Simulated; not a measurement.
**A trial form of InSe5**

All numbers below come from an electronic-structure code, DFT PBE, scalar-relativistic, plane waves, PAW. Cutoff 420 eV, Gaussian smearing, Γ-centred meshes. Cell and atoms relax first on a coarse mesh and then on a finer one. In between, the cell is made exact in the group found at 0.06 Å. In metals the finer mesh still leaves noise of several meV/atom or more. The steps can't lower the symmetry of their start. No spin polarisation.

The guess for InSe5 was made by a generator: random cell by space group and Wyckoff sites (P4/mmm, No. 123). Lengths were set from tabulated atomic sizes, so they are only a guess.

```cif
data_structure
_symmetry_space_group_name_H-M 'P 1'
_symmetry_Int_Tables_number 1
_cell_length_a 4.6903
_cell_length_b 4.6903
_cell_length_c 8.1260
_cell_angle_alpha 90.000
_cell_angle_beta 90.000
_cell_angle_gamma 90.000
_cell_volume 178.77
loop_
_atom_site_label
_atom_site_type_symbol
_atom_site_fract_x
_atom_site_fract_y
_atom_site_fract_z
_atom_site_occupancy
In1 In 0.50000 0.50000 0.00000 1
Se1 Se 0.00000 0.50000 0.50000 1
Se2 Se 0.50000 0.00000 0.50000 1
Se3 Se 0.50000 0.50000 0.34609 1
Se4 Se 0.50000 0.50000 0.65391 1
Se5 Se 0.00000 0.00000 0.00000 1
```

Energies over the elements count from the elements' standard structures at the same level, with no fitted energy shifts.

**Question.** Which structure results?

**Answer.** The symmetry stays P4/mmm (No. 123). The volume per atom shrinks by 5.8 %, from 29.8 to 28.1 Å³. The shortest distance goes from 2.50 Å (Se–Se) to 2.75 Å (Se–Se). The ratio c/a of the conventional cell changes by a factor of 1.33. The energy falls by about 0.18 eV/atom (the start's value is from the coarse mesh). Conventional cell: a = 4.183 Å, c = 9.621 Å. In is surrounded by 6 Se at 2.96–3.03 Å; Se on a site of symmetry mmm is surrounded by 4 Se at 2.75 Å and 4 Se at 2.96 Å; Se on a site of symmetry 4mm is surrounded by 4 Se at 2.75 Å and 1 In at 3.03 Å; around Se on a site of symmetry 4/mmm lie 4 In at 2.96 Å.

```
In Se
1.0
     4.18339    0.00000    0.00000
     0.00000    4.18339    0.00000
     0.00000    0.00000    9.62076
In Se
1 5
Direct
  0.50000 0.50000 0.00000
  0.00000 0.50000 0.50000
  0.50000 0.00000 0.50000
  0.50000 0.50000 0.31462
  0.50000 0.50000 0.68538
  0.00000 0.00000 0.00000
```

**Question.** How does it come out in energy, and is it a metal?

**Answer.** The formation energy is +0.23 eV/atom. The gap on the 10×10×4 mesh of the 6-atom cell is 0 eV (a metal).

The separate elements lie lower, so it is unstable against them.

The last run used Gaussian smearing of 0.10 eV. An odd number of electrons in the primitive cell allows no gap without spin; a larger cell or a magnetic state could open one. The cell is a metal run without spin; a magnetic state may lie lower. The reference form of Se is held partly by dispersion forces, which this level lacks. Symmetry constrained the relaxation, so the result can be a saddle point. In all, the 3 runs took 4.9 min on 1 thread of Arm Neoverse V1, on a shared host. Another cell of InSe5 relaxed alike, in P-62m, lies 59 meV/atom lower, so this cell isn't the stable form at this level.
